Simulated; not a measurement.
# CoTe2 (P-3m1): single point with r2SCAN+U

Aim: the single point of CoTe2 with r2SCAN+U.

Program: an electronic-structure code. These are calculated values, not measurements. Logs are shortened: lines on timing, memory, paths and dates and some standing lists are left out, and cuts for length are marked.

### Step 1. The structure

Symmetry: P-3m1, No. 164, trigonal system. The conventional cell has a = 3.849 Å, b = 3.849 Å, c = 6.209 Å, α = 90.00°, β = 90.00°, γ = 120.00°. Around Co (site symmetry -3m) lie 6 Te at 2.72 Å. Around Te (site symmetry 3m) lie 3 Co at 2.72 Å.

Measurements of this composition are mostly on another form, of space group No. 58.

### Step 2. Single point, r2SCAN+U

input.yaml reads:

```yaml
crystal:
  lattice:
    - [3.8490625, 0.0, 0.0]
    - [-1.92453125, 3.33338591, 0.0]
    - [0.0, 0.0, 6.20933668]
  atoms:
    - { symbol: Co, position: [0.0, 0.0, 0.0] }
    - { symbol: Te, position: [0.3333333333, 0.6666666667, 0.252] }
    - { symbol: Te, position: [0.6666666667, 0.3333333333, 0.748] }
hamiltonian:
  xc: r2scan
  pseudopotentials: { kind: paw }
  hubbard: { sites: [{ species: Co, l: d, u_eff: 8.0 }] }
kpoints:
  mp_grid: { grid: [6, 6, 3] }
scf:
  occupations: { method: gaussian, width: 0.05 }
output:
  forces: true
  stress: true
  eigenvalues: true
```

Potentials or basis: built-in PAW.

Run with:

```
> dft run input.yaml --threads 2 --pin off --max-ram 5632MiB --backend cpu --events-out ev --progress --plain --runs-dir out
```

The log of the run:

```text
Warning: RAYON_NUM_THREADS=2 ignored (pool sized by the plan → 2); use --threads N
Co: projections on atomic orbitals take those of the free atom [Ne] 3s2 3p6 3d7 4s2, of charge +0.00 (hamiltonian.pseudopotentials.projection_atoms); the dataset's partial waves leave at most 1.4e-6 of an orbital's norm unspanned inside its sphere
Te: projections on atomic orbitals take those of the free atom [Kr] 4d10 5s2 5p4, of charge +0.00 (hamiltonian.pseudopotentials.projection_atoms); the dataset's partial waves leave at most 7.8e-6 of an orbital's norm unspanned inside its sphere
Engine: dft, aarch64-unknown-linux-gnu
Pseudopotentials: kind: paw
Pseudopotential: Co, paw, valence charge 17, recommended cutoff 500 eV (meta_gga), Co.paw
Pseudopotential: Te, paw, valence charge 16, recommended cutoff 500 eV (meta_gga), Te.paw
Functional definition: r2SCAN
  parameter k0 = 0.174
  parameter k1 = 0.065
  parameter a1 = 4.9479
  exchange = r2scan_x(k0 = k0, k1 = k1, a1 = a1)
  correlation = r2scan_c
Crystal: 3 atoms, lattice volume = 79.668 Å³
Basis set: ecut = 500 eV, 1985 PW (Γ), exchange–correlation on 120×120×192 points (64 copies of the dense FFT grid, shifted against one another)
Bands: 30, of which v1, the nominal top of the filled ones, is band 25 counted from 1 (24 counted from 0)
Symmetry: 12 space group operations
Space group: P-3m1 (ITA 164), of the structure as read, at distance tolerance 4.3e-5 Å
k-points: 17 of 108
Non-local potential: Co, projectors of the file, l = 0: 3, l = 1: 2, l = 2: 3, l = 3: 1
Non-local potential: Te, projectors of the file, l = 0: 2, l = 1: 2, l = 2: 2, l = 3: 2
PAW form: soft (Blöchl's): semilocal exchange-correlation on the pseudo side does not see the compensation charge
PAW frozen core: Co, regenerated for the run's functional (the file was generated under x = pbe(κ = 0.804, μ = 0.2195149727645171), c = pbe(β = 0.06672455060314922))
PAW frozen core: Te, regenerated for the run's functional (the file was generated under x = pbe(κ = 0.804, μ = 0.2195149727645171), c = pbe(β = 0.06672455060314922))
PAW one-centre angular grid: Co, 590 points (default); XC on 160 Gauss nodes
PAW one-centre angular grid: Te, 590 points (default); XC on 160 Gauss nodes
Initial density: superposition of atomic densities (chi_scale 0.1, normalization cell, long waves of neutral atoms under a Hubbard term (reshape's long-wave potential 0.04 eV rms, cloud 2.64 Å wide))
Initial wavefunctions: pseudopotential atomic-orbital guess
Functional: x = r2scan, c = r2scan; τ floored in thin density (d = 2e-4 eV/Å³)
SCF iter   1: F=—  HF=-19123.290281 eV  |F-HF|=—  |Δ(HF+E_count)|=         —  Δρ=2.90e-1  dr2=7.10e1  dr2_τ=4.49e-1  ethr=3.10e-3  ⟨swp⟩=6.6  Hψ=2136  notcnv=0
preconditioner: auto → LDOS  [insulator: Δε(μ)=0.087 eV  Ē_g=9.587 eV  σ=0.050 eV  W_gap=0.78  n_scr=22 (ndim 8)  ℏωp=19.1 eV  f_vac=0.014  D(μ)=1.90/eV (n_scr^D=10)  ε∞_Penn≈5.0  β→1.0]
SCF iter   2: F=—  HF=-19280.761364 eV  |F-HF|=—  |Δ(HF+E_count)|=    1.57e2  Δρ=1.13e0  dr2=8.66e2  dr2_τ=1.31e1  ethr=3.10e-3  ⟨swp⟩=8.6  Hψ=2260  notcnv=0  defer=22  recentre
preconditioner: auto → Resta (q_TF=auto, 2.516 Å⁻¹)  ε∞=4.3  [insulator: Δε(μ)=0.148 eV  Ē_g=9.477 eV  σ=0.050 eV  W_gap=0.96  n_scr=22 (ndim 8)  ℏωp=17.2 eV  f_vac=0.027  D(μ)=0.44/eV (n_scr^D=0)  ε∞_Penn≈4.3  β→0.5]
SCF iter   3: F=—  HF=-19116.155230 eV  |F-HF|=—  |Δ(HF+E_count)|=    1.65e2  Δρ=1.67e-1  dr2=1.25e1  dr2_τ=3.02e-1  ethr=3.10e-3  ⟨swp⟩=4.8  Hψ=2067  notcnv=0  defer=20
SCF iter   4: F=—  HF=-19115.360267 eV  |F-HF|=—  |Δ(HF+E_count)|=   7.95e-1  Δρ=3.67e-2  dr2=9.05e-1  dr2_τ=1.31e-1  ethr=3.10e-3  ⟨swp⟩=3.9  Hψ=1221  notcnv=0  defer=22
SCF iter   5: F=—  HF=-19118.460579 eV  |F-HF|=—  |Δ(HF+E_count)|=    3.10e0  Δρ=2.02e-1  dr2=2.83e1  dr2_τ=3.11e-1  ethr=1.85e-3  ⟨swp⟩=3.6  Hψ=904  notcnv=0  defer=26  recentre
SCF iter   6: F=—  HF=-19116.741240 eV  |F-HF|=—  |Δ(HF+E_count)|=    1.72e0  Δρ=1.20e-1  dr2=6.52e0  dr2_τ=9.46e-2  ethr=1.85e-3  ⟨swp⟩=3.3  Hψ=859  notcnv=0  defer=27
SCF iter   7: F=—  HF=-19116.861419 eV  |F-HF|=—  |Δ(HF+E_count)|=   1.20e-1  Δρ=7.84e-2  dr2=2.57e0  dr2_τ=4.83e-2  ethr=1.85e-3  ⟨swp⟩=3.1  Hψ=773  notcnv=0  defer=27
SCF iter   8: F=—  HF=-19116.903979 eV  |F-HF|=—  |Δ(HF+E_count)|=   4.26e-2  Δρ=8.32e-2  dr2=4.11e0  dr2_τ=4.25e-2  ethr=1.85e-3  ⟨swp⟩=2.6  Hψ=830  notcnv=0  defer=28
SCF iter   9: F=—  HF=-19116.651206 eV  |F-HF|=—  |Δ(HF+E_count)|=   2.53e-1  Δρ=5.11e-2  dr2=1.48e0  dr2_τ=1.33e-2  ethr=1.85e-3  ⟨swp⟩=2.0  Hψ=675  notcnv=0  defer=28
SCF iter  10: F=—  HF=-19116.517434 eV  |F-HF|=—  |Δ(HF+E_count)|=   1.34e-1  Δρ=3.59e-3  dr2=1.08e-2  dr2_τ=2.90e-4  ethr=1.85e-3  ⟨swp⟩=2.1  Hψ=838  notcnv=0  defer=28
SCF iter  11: F=—  HF=-19116.518660 eV  |F-HF|=—  |Δ(HF+E_count)|=   1.23e-3  Δρ=2.78e-4  dr2=1.53e-5  dr2_τ=1.97e-5  ethr=2.21e-5  ⟨swp⟩=2.0  Hψ=536  notcnv=0  defer=28
SCF iter  12: F=—  HF=-19116.518757 eV  |F-HF|=—  |Δ(HF+E_count)|=   9.69e-5  Δρ=1.22e-4  dr2=6.29e-6  dr2_τ=5.51e-7  ethr=3.12e-8  ⟨swp⟩=3.0  Hψ=1013  notcnv=0  defer=28
SCF iter  13: F=—  HF=-19116.518765 eV  |F-HF|=—  |Δ(HF+E_count)|=   7.66e-6  Δρ=7.41e-5  dr2=3.42e-6  dr2_τ=1.21e-7  ethr=1.28e-8  ⟨swp⟩=2.2  Hψ=703  notcnv=0  defer=28
SCF iter  14: F=—  HF=-19116.518765 eV  |F-HF|=—  |Δ(HF+E_count)|=   7.60e-8  Δρ=2.10e-5  dr2=2.63e-7  dr2_τ=6.69e-9  ethr=6.97e-9  ⟨swp⟩=1.0  Hψ=482  notcnv=0  defer=28
SCF iter  15: F=-19116.518765 eV  HF=-19116.518765 eV  |F-HF|=3.66e-9  |Δ(HF+E_count)|=   7.66e-9  Δρ=2.86e-6  dr2=5.38e-9  dr2_τ=1.72e-10  ethr=2.04e-10  ⟨swp⟩=12.8  Hψ=2597  notcnv=0
SCF 1 converged in 15 iterations: F = -19116.518765 eV  dr2 = 5.38e-9
SCF converged after 15 iterations
Free energy (F): -19116.518765 eV
Harris-Foulkes:  -19116.518765 eV  (|F-HF|=3.66e-9)
Internal energy: -19116.517783 eV  (E = F + TS)
E sigma→0 (E₀):  -19116.518274 eV
Entropy (-TS):   -0.000982 eV (-0.327 meV/atom)
Fermi energy:    9.046208 eV
--- Per-component energies (eV) ---
  E_band       = -945.258541
  E_kinetic    = 808.294686
  E_local      = -6822.700883  (includes V_loc(G=0)·N_el)
  E_nonlocal   = -155.480555
  E_hartree    = 3482.226135
  E_xc         = -383.755684
  E_vxc        = -446.727479  (∫ρ·V_xc dr)
  E_hubbard    = 4.227539  (on-site DFT+U / exact-exchange correction)
  E_vhub       = -22.856658  (the Hubbard potential's part of the band-sum identity)
  E_paw        = -10901.589118  (= ΣΔE_a)
  E_vpaw       = -1297.982969  (= ΣTr[D̂ρ^β])
  E_aug_tail   = -0.000055  (compensation charges beyond the density's cutoff)
  E_vtau       = 27.747730  (kinetic-family band-sum trace: ∫τ·v_τ [+ j·A + Jᵃ·Aᵃ] dr)
  E_ewald      = -5148.014352
  E_core_change = 0.274505  (= ΣΔE_core)
  E_smearing   = -0.000982  (= −TS)
  E_closure    = 0.000000  (closes the sum)
  Σ components = -19116.518765   (vs F -19116.518765, Δ=0.00e0)
--- Forces (eV/Å), atoms counted from 1 ---
  atom   1  Co    -0.00000000    -0.00000000     0.00000000
  atom   2  Te    -0.00000000    -0.00000000    -1.39184620
  atom   3  Te     0.00000000     0.00000000     1.39184620
  max |Σ_I F_I| component: 2.89e-19 eV/Å
--- Stress (GPa, compression-positive) ---
       -6.624240      -0.000000      -0.000000
       -0.000000      -6.624240      -0.000000
       -0.000000      -0.000000      -9.509959
  P = ⅓ Tr σ = -7.5861 GPa (-75.861 kbar)
--- Band table (eV; the first three rows and the last of 17) ---
  k-point 0: bands = ["-88.2451", "-50.1833", "-50.1156", "-50.1156", "-28.1781", "-28.1781", "-28.1771", "-28.1771", "-28.1670", "-28.1670", "-28.1618", "-28.1608", "-28.1608", "-28.1590", "-3.4483", "-1.6036", "3.3871", "4.3171", "4.3171", "5.3111", "7.7637", "7.7637", "10.2920", "10.2920", "10.5651", "11.4281", "11.4281", "14.9422", "15.6808", "16.9456"]
  k-point 1: bands = ["-88.2451", "-50.1833", "-50.1156", "-50.1156", "-28.1784", "-28.1784", "-28.1770", "-28.1770", "-28.1657", "-28.1657", "-28.1619", "-28.1619", "-28.1611", "-28.1596", "-3.1426", "-2.1747", "3.8180", "4.3188", "4.3188", "6.1508", "7.8062", "7.8062", "8.6560", "10.0383", "10.0383", "11.7267", "11.7267", "15.2528", "16.4445", "16.6005"]
  k-point 2: bands = ["-88.2451", "-50.1833", "-50.1159", "-50.1157", "-28.1782", "-28.1772", "-28.1766", "-28.1753", "-28.1673", "-28.1669", "-28.1618", "-28.1606", "-28.1604", "-28.1581", "-3.1537", "-1.4501", "3.6284", "4.2162", "4.3790", "5.3921", "7.3235", "7.6868", "8.4677", "9.5572", "9.8491", "11.3121", "11.6058", "15.3024", "16.5970", "17.0817"]
  k-point 16: bands = ["-88.2451", "-50.1832", "-50.1165", "-50.1165", "-28.1755", "-28.1740", "-28.1740", "-28.1734", "-28.1666", "-28.1657", "-28.1657", "-28.1624", "-28.1547", "-28.1547", "-1.2640", "-1.2640", "4.0241", "4.0241", "4.2175", "5.3600", "6.1563", "6.1563", "6.4432", "7.8613", "7.8613", "10.9967", "10.9967", "14.4551", "16.2946", "16.2946"]
Occupation matrices written to <dir>
```

Run time: 6.5 s. Hardware: 2 threads of Arm Neoverse V1, shared host; peak memory 0.59 GiB.

What came out:

- Free energy: -19116.5188 eV
- Pressure: -7.6 GPa
- Largest force: 1.392 eV/Å
- Band gap on the k mesh: none (metal or under the smearing width)

Forces on the atoms (eV/Å):
```
Co   0.000  0.000  0.000
Te   0.000  0.000 -1.392
Te   0.000  0.000  1.392
```

Levels at points of the mesh, in eV from the Fermi level:
```csv
k point,band 21,band 22,band 23,band 24,band 25,band 26,band 27,band 28,band 29,band 30
"(0.00, 0.00, 0.00)",-1.28,-1.28,1.25,1.25,1.52,2.38,2.38,5.90,6.63,7.90
"(0.00, -0.50, 0.00)",-3.24,-2.40,-1.34,-1.23,-1.18,1.49,2.55,4.85,6.35,6.43
```

Eigenvalues of the final occupation matrices:
```tsv
site	spin	trace	eigenvalues
site 1	1	3.91	0.47 0.47 0.99 0.99 0.99
```

Caveat: U without spin polarisation on a metal has little footing; the PAW data sets come from PBE, with cores solved anew for the run's functional, which leaves a small shift of forces and pressure; the U is typed as a test and isn't derived for this compound; forces of over 1 eV/Å show positions far from the minimum, so gaps and moduli don't describe the material at rest.
